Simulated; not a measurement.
Ga2FeN2: a bulk modulus from differences

It was reached by relaxing an invented guess, and it needn't be the stable form of this composition.

The calculation used an electronic-structure code, DFT PBE, scalar-relativistic, plane waves, PAW. Plane waves to 420 eV, an 8×8×6 mesh through Γ for the 5-atom cell and 0.10 eV Gaussian smearing; no spin polarisation.

Space group P4/mmm (No. 123). a = 4.681 Å, b = 4.681 Å, c = 4.781 Å, α = 90.00°, β = 90.00°, γ = 90.00°
| atom | site | symmetry | x | y | z |
| --- | --- | --- | --- | --- | --- |
| Ga | 2e | mmm. | 0.0000 | 0.5000 | 0.5000 |
| Fe | 1b | 4/mmm | 0.0000 | 0.0000 | 0.5000 |
| N | 2g | 4mm | 0.0000 | 0.0000 | 0.8797 |

The cell was set to several volumes, with shape and atoms relaxed at each where symmetry leaves them free. Pressure is positive in compression, and energies count from the lowest row. No row has a gap on its mesh.

| row | V (Å³/atom) | P (GPa) | ΔE (meV/atom) |
| --- | --- | --- | --- |
| 1 | 18.433 | 10.21 | 70.8 |
| 2 | 19.061 | 6.95 | 37.4 |
| 3 | 19.690 | ? | ? |
| 4 | 20.318 | 1.93 | 3.7 |
| 5 | 20.947 | 0.02 | 0.0 |
| 6 | 21.575 | -1.58 | 3.1 |
| 7 | 22.203 | -2.90 | 12.0 |
| 8 | 23.041 | -4.31 | 30.9 |

**Question.** Find B = −V·ΔP/ΔV from rows 4 and 6 and from rows 1 and 2, and from the two its slope B′ and its value B0 at zero pressure.

**Answer.** Rows 4 and 6 give −(20.318 + 21.575)/2 × (-1.58 − (1.93))/(21.575 − 20.318) = 58.5 GPa at a mean pressure of 0.17 GPa. Rows 1 and 2 give −(18.433 + 19.061)/2 × (6.95 − (10.21))/(19.061 − 18.433) = 97.3 GPa at a mean pressure of 8.58 GPa. So B′ = (97.3 − 58.5)/(8.58 − (0.17)) = 4.61 and B0 = 58.5 − 4.61 × (0.17) = 57.7 GPa. A third-order Birch–Murnaghan fit to all the energies gives B0 = 57.7 GPa and B′ = 5.0.

**Question.** Estimate the pressure and energy of row 3.

**Answer.** From row 5, V0 = 20.947 × (1 + (0.02)/57.7) = 20.954 Å³/atom. Murnaghan's form P = (B0/B′)·[(V0/V)^B′ − 1] gives (57.7/4.61) × [(20.954/19.690)^4.61 − 1] = 4.16 GPa; the computed pressure is 4.21 GPa, so the estimate is off by -0.05 GPa. The work of compression from row 4, with the mean of the two pressures, gives ΔE = 3.7 + (4.16 + 1.93)/2 × (20.318 − 19.690)/160.2 × 1000 = 15.6 meV/atom (1 eV/Å³ = 160.2 GPa); the computed value is 15.7 meV/atom.

Trial moments died out on the coarse mesh, so the last step has no spin; another magnetic start might hold. All volumes keep the k mesh of the relaxed cell. A later test with randomly moved atoms came back to the same energy, though modes that don't fit the test's cell weren't probed.

Wall time of the runs with 5 atoms in the input, where recorded: PBE cell relaxation (2 runs), 1.8 to 2 min each; PBE fixed-volume relaxation (7 runs), 2.1 to 2.5 min each. They ran on one thread of Intel Xeon at 2.5 GHz (Skylake/Cascade Lake). Launch command: `dft run input.yaml --threads 1 --pin off --max-ram 2560MiB --backend cpu --events-out ev --progress --plain --runs-dir out`. The times give a sense of scale, and aren't a controlled comparison. The hosts were shared with other jobs. The program was a development build.
